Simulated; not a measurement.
**Which arrangement of a defect in cubic perovskite CaTiO3 is lowest?**

Calculated with an electronic-structure code (density functional theory, PAW, plane waves); no spin–orbit coupling unless a column names it. Supercell Ca8Zr2Ti6O24, charge 0, a = 7.683 Å, b = 7.683 Å, c = 7.683 Å, α = 90.00°, β = 90.00°, γ = 90.00°, the single k point (¼, ¼, ¼) without its symmetry partners. All starts hold the same atoms, so total energies compare directly. Each was relaxed with PBEsol in a fixed cell; other functionals are single points on PBEsol atoms.

Starts (places in fractions of the cell):
- start 1: Zr started on a Ti site and Zr started on a Ti site, 5.43 Å apart on the ideal sites at (0.250, 0.250, 0.250; 0.250, 0.750, 0.750)
- start 2: Zr started on a Ti site and Zr started on a Ti site, 3.84 Å apart on the ideal sites at (0.250, 0.250, 0.250; 0.250, 0.250, 0.750)
- start 3: Zr started on a Ti site and Zr started on a Ti site, 6.65 Å apart on the ideal sites at (0.250, 0.250, 0.250; 0.750, 0.750, 0.750)

Question: Which start is likely to end lowest, and by about how much?

Answer: PBEsol: start 1, by 0.04 eV over the next; HSE06: start 1, by 0.06 eV over the next.

```
  start  PBEsol energy above the lowest (eV)  HSE06 energy above the lowest (eV)  moment (μB; PBEsol, HSE06)    nearest atoms at the end (Å)
start 1                                 0.00                                0.00                 0 (no spin)  O 2.05, O 2.06, O 2.06, O 2.06
start 2                                 0.04                                0.06                 0 (no spin)  O 2.02, O 2.03, O 2.06, O 2.06
start 3                                 0.18                                0.19                 0 (no spin)  O 2.04, O 2.05, O 2.05, O 2.05
```

The functionals agree on the lowest. By HSE06 the Boltzmann weight of the second against the lowest is about 0.5 at 1000 K, before site counts and vibrations. In start 2 the two lie half a cell apart, so each meets a partner on both sides.

Nearest atoms count from the first placed atom, else from the first vacant site. Each end is a point of small forces, not tested as a minimum, and a lower structure may exist that no start reached. The ideal cubic host may itself distort, and open points of one kind can be equal by symmetry.

Wall time of the runs with 40 atoms in the input: PBEsol relaxation (3 runs), 7.9 to 11 s each; HSE06 single point (3 runs), 10 to 11 s each. They ran on one NVIDIA GB300 GPU, with 8 threads of Arm Neoverse V2. Launch command: `dft run in.yaml --threads 8 --pin off --max-ram 118750MiB --runs-dir r --events-out ev --progress --plain --backend cuda --devices 0,`. This isn't a like-for-like benchmark. The machines were shared with other jobs. The program was a development build.
